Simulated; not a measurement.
Below is a relaxed structure of LiBH4. The cell was found from a structure generator's guess, not taken from experiment.

Computed with DFT PBE, scalar-relativistic, plane waves, PAW. Cutoff 420 eV, Γ-centred mesh, Gaussian smearing, no spin polarisation.

```xyz
24
Lattice="9.2912 0.0000 0.0000 0.0000 3.4164 3.2900 0.0000 -3.4164 3.2900" Properties=species:S:1:pos:R:3 pbc="T T T"
Li    3.5565   -2.1506    3.9546
Li    8.2021   -1.2658    3.9546
Li    1.0891    1.2658    3.9546
Li    5.7347    2.1506    3.9546
B     3.5458    2.0212    2.8332
B     8.1914    1.3952    2.8332
B     1.0997   -1.3952    2.8332
B     5.7453   -2.0212    2.8332
H     3.5695    2.6099    3.9063
H     3.4458   -0.6078    5.1941
H     2.0266   -2.1958    2.8020
H     4.7278   -1.3462    2.6893
H     8.0913    0.6078    1.9041
H     8.2151    0.8064    3.9063
H     0.0822   -2.0701    2.6893
H     6.6722   -1.2206    2.8020
H     2.6190    1.2206    2.8020
H     4.5634    1.3462    2.6893
H     9.2090    2.0701    2.6893
H     1.0761   -0.8064    3.9063
H     1.1998   -0.6078    1.9041
H     7.2646    2.1958    2.8020
H     5.8454    0.6078    5.1941
H     5.7217   -2.6099    3.9063
```

Energies over the elements count from the elements' standard structures at the same level (H₂ as a molecule), with no fitted energy shifts.

Question: Find its symmetry and describe it.

Answer: Aea2 (No. 41). Conventional cell: a = 9.291 Å, b = 6.833 Å, c = 6.580 Å. Around Li lie 4 H at 1.90–2.07 Å, 3 H at 2.21–2.33 Å, 1 B at 2.30 Å and 1 B at 2.46 Å; B has 4 H at 1.22–1.23 Å, 1 Li at 2.30 Å and 1 Li at 2.46 Å; around H on its first site lie 1 B at 1.22 Å, 3 H at 2.01–2.02 Å, 1 Li at 2.07 Å and 1 Li at 2.21 Å; H on its second site has 1 B at 1.22 Å, 1 Li at 1.98 Å and 3 H at 2.00–2.02 Å; 2 more sites not described.

Question: How far does it lie from the elements in energy?

Answer: −0.311 eV/atom. Whether it is stable depends on the other phases of the system, which aren't compared here.

Question: Is it a metal?

Answer: No, the gap on the 4×6×6 mesh is 6.25 eV.

Question: From what recipe could a structure generator have reached it?

Answer: One such recipe: 4-connected net, bridging atoms on its edges (Aea2, No. 41). Other recipes can lead to the same cell.

The last run used a 4×6×6 mesh (in the run's order of axes) for its 24-atom cell and Gaussian smearing of 0.02 eV. Kohn–Sham gaps at this level usually fall short of measured ones. With hydrogen, zero-point motion can shift formation energies by some tens of meV/atom. Symmetry constrained the relaxation, so the result can be a saddle point.

Wall times with 24 atoms in the input, where recorded: PBE single point, 5.6 s; PBE cell relaxation (2 runs), 2.8 to 5.6 min each. They ran on one thread of Arm Neoverse V2. Launch command: `dft run input.yaml --threads 1 --pin off --max-ram 2560MiB --backend cpu --events-out ev --progress --plain --runs-dir out`. The times give a sense of scale, and aren't a controlled comparison. The hosts were shared, so the times are rough. The program was a development build.
